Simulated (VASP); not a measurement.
The system is GdS.

```
Gd S
1.0
     0.00000    3.04619    3.04619
     3.04619    0.00000    3.04619
     3.04619    3.04619    0.00000
Gd S
1 1
Cartesian
  0.0000 0.0000 0.0000
  1.5231 1.5231 1.5231
```

The cell comes from a database or a generator and needn't be the stable form of this composition.

Base run:

| Item | Value |
| --- | --- |
| Program | VASP 6.6.1 |
| Functional | PBEsol |
| Potentials or basis | VASP PAW PBE potentials, release 64 (Gd, S) |
| Cutoff | 520 eV |
| k mesh | 5 × 5 × 5 |
| Occupations | gaussian, width 0.05 eV |
| Spin | collinear spin, ferromagnetic start |
| Starting moments | [7.0, 0.0] μB |
| Fixed moment | 2 μB |
| Hubbard terms | Gd f U = 2 eV |

Its results: pressure 2.6 GPa; net moment 2.00 μB per cell; site moments Gd +2.37; S +0.00 μB.

Q: The run is repeated on the same cell with these changes: fixed moment from 2 μB to none. What comes out?

A: Pressure 1.2 GPa; net moment 7.55 μB per cell; site moments Gd +6.99; S -0.05 μB.

Caveats: the PAW data sets were made with another functional, which shifts forces and pressure a little; a cell with one magnetic atom can't hold antiferromagnetic order, which such compounds often take; the moment is held away from its start (some runs); the total moment is fixed, so each spin has its own Fermi level (some runs).

Time and hardware: of two timed runs behind this (PBEsol+U single point; inputs of 2 atoms), the shorter took 50 s of wall time and the longer 51 s, on one MPI rank of Intel Xeon Platinum 8488C (Sapphire Rapids). Launch command: `mpirun -np 1 vasp_std > vasp.out`. The hosts were shared with other jobs, which can slow a run.
